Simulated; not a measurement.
The calculation used DFT PBE, scalar-relativistic, plane waves, PAW. Settings: cutoff 420 eV, Γ-centred meshes spaced at most about 0.3 Å⁻¹, and about 0.25 Å⁻¹ or finer for metals (2π included), Gaussian smearing. No spin polarisation.

All energies are static (0 K, no zero-point motion).

**Question.** Which of these relaxed structures of LiSb7 is the lowest in energy?
A.

Space group I4/mmm (No. 139). a = 5.986 Å, b = 5.986 Å, c = 19.840 Å, α = 90.00°, β = 90.00°, γ = 90.00°
| atom | site | symmetry | x | y | z |
| --- | --- | --- | --- | --- | --- |
| Li | 2a | 4/mmm | 0.0000 | 0.0000 | 0.0000 |
| Sb | 8f | ..2/m | 0.2500 | 0.2500 | 0.2500 |
| Sb | 4e | 4mm | 0.0000 | 0.0000 | 0.1347 |
| Sb | 2b | 4/mmm | 0.5000 | 0.5000 | 0.0000 |

B.

Space group P-6m2 (No. 187). a = 6.671 Å, b = 6.671 Å, c = 5.643 Å, α = 90.00°, β = 90.00°, γ = 120.00°
```csv
atom,site,symmetry,x,y,z
Li,1b,-6m2,0.0000,0.0000,0.5000
Sb,3k,mm2,0.9757,0.4879,0.5000
Sb,3j,mm2,0.1517,0.3034,0.0000
Sb,1e,-6m2,0.6667,0.3333,0.0000
```

**Answer.** B. The other, A, lies 0.48 eV/atom higher. Counting Sb atoms around Li (those within 1.25 times the shortest such distance or 1.15 times the sum of covalent radii; the shortest distance is added where it is long for a bond): B has Li 12 from 3.3 Å; A has Li 2. B holds Sb–Sb units of three or more atoms (shortest 3.04 Å); A holds Sb–Sb nets (shortest 2.99 Å). Both come from invented guesses. The lowest form computed isn't among them: it has space group P-62m (No. 189), 27.8 Å³/atom and lies 58 meV/atom below the best shown. Even the lowest of the cells shown lies +0.12 eV/atom against the elements.

These runs have no spin–orbit coupling, which can matter for Sb. Cells relaxed within their symmetry can be saddle points. Some structure types and database cells were kept out of the candidates from the start, so a known form may be missing.
